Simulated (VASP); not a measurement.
# Lu: kinetic-energy density

Lu, P6_3/mmc (no. 194), 2 atoms in the cell. PBE; PAW potentials Lu (PBE set).

## Input

INCAR:
```
SYSTEM = Lu
PREC = Accurate ; ENCUT = 520
EDIFF = 1E-7 ; ISMEAR = 1
SIGMA = 0.1 ; LREAL = .FALSE.
LASPH = .TRUE. ; ALGO = Normal
NELM = 100 ; ISIF = 2
LWAVE = .FALSE. ; LCHARG = .TRUE.
LTAU = .TRUE.
```

KPOINTS:
```
k-points
0
Gamma
  7 7 4
```

POSCAR:
```
Lu
1.0
    3.5031000000      0.0000000000      0.0000000000
   -1.7515500000      3.0337735920      0.0000000000
    0.0000000000      0.0000000000      5.5509000000
Lu
2
Direct
    0.6666666667      0.3333333333      0.7500000000
    0.3333333333      0.6666666667      0.2500000000
```

Commands:
```
cat potpaw_PBE.64/Lu/POTCAR > POTCAR
mpirun -np 1 vasp_std > vasp.out
```

## Result

- Kinetic energy of the pseudo orbitals (eV): 546.83

VASP 6.6.1 took 32 s on 1 core (Intel Xeon Platinum 8488C (Sapphire Rapids)), a shared host.
